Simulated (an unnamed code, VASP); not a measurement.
# H3C2N in VASP and in the unnamed code

```xyz
36
Lattice="8.0517 0.0000 0.0000 0.0000 8.0517 0.0000 0.0000 0.0000 8.0517" Properties=species:S:1:pos:R:3 pbc="T T T"
C     2.6386    3.8912    2.7666
C     2.1240    4.3927    4.0226
C     7.8634    6.6241    7.1250
C     7.6088    5.8761    8.3401
C     4.8390    7.5081    2.9527
C     5.0004    8.6129    2.0270
C     4.1999    4.6093    7.4527
C     3.4264    5.6779    8.0472
C     0.5887    0.8503    1.8654
C     0.2239    0.5967    3.2455
C     6.6860    3.6189    4.5117
C     5.4836    2.8343    4.7021
N     1.7094    4.7934    5.0300
N     7.3870    5.2718    9.3095
N     5.1315    9.5092    1.2987
N     2.8147    6.5310    8.5449
N    -0.0848    0.4042    4.3491
N     4.5113    2.2170    4.8569
H     3.5890    4.3836    2.5303
H     2.8334    2.8154    2.8450
H     1.9214    4.1078    1.9640
H     8.5983    7.4150    7.3147
H     8.2945    5.9681    6.3559
H     6.9428    7.0888    6.7500
H     3.8680    7.0298    2.7756
H     5.6390    6.7713    2.7971
H     4.8832    7.8934    3.9795
H     3.8495    4.4217    6.4309
H     5.2647    4.8787    7.4532
H     4.1024    3.6785    8.0291
H     0.9216    1.8878    1.7485
H     1.3924    0.1729    1.5441
H    -0.2909    0.7114    1.2256
H     6.6054    4.5758    5.0422
H     7.5520    3.0734    4.9055
H     6.8470    3.8288    3.4449
```

Alike in both runs: functional PBE; dispersion D3(BJ); k mesh 1 × 1 × 1; occupations fermi-dirac, width 0.02 eV; no spin polarisation.

The unnamed code relaxed the structure, and its values are those at the end. VASP's run is a single point on that final structure, the one shown.

```csv
,VASP,unnamed code
version,VASP 6.6.1,unnamed code
potentials or method,"VASP PAW PBE potentials, release 64 (C, N, H)","scalar-relativistic, plane waves, PAW"
plane-wave cutoff (eV),520,420
valence electrons in the cell,96,96
```

The unnamed code gave:

```
rms of the force components (eV/Å) : 0.008
dispersion energy (meV/atom)       : -45.4
```

Q: Estimate VASP's values.

A: rms of the force components (eV/Å): 0.135; dispersion energy (meV/atom): -45.4.

The functional is the same, so the differences come from potentials, cutoffs and numerics.

Caveats: the standard files for N, O and F lose accuracy on very short bonds. PBE gaps usually lie below the measured ones, often by a third to a half.

Cost of the runs:

- unnamed code: 28 s of wall time on 1 thread of an Intel Xeon Platinum 8488C (Sapphire Rapids), started by `dft run input.yaml --threads 1 --pin off --max-ram 3072MiB --backend cpu --events-out ev --progress --plain --runs-dir out`.

Each time is that of a single run on a shared host, so it is rough. The unnamed code's time covers its whole relaxation, of 13 steps. The unnamed code was a development build. These times show the scale of the cost.
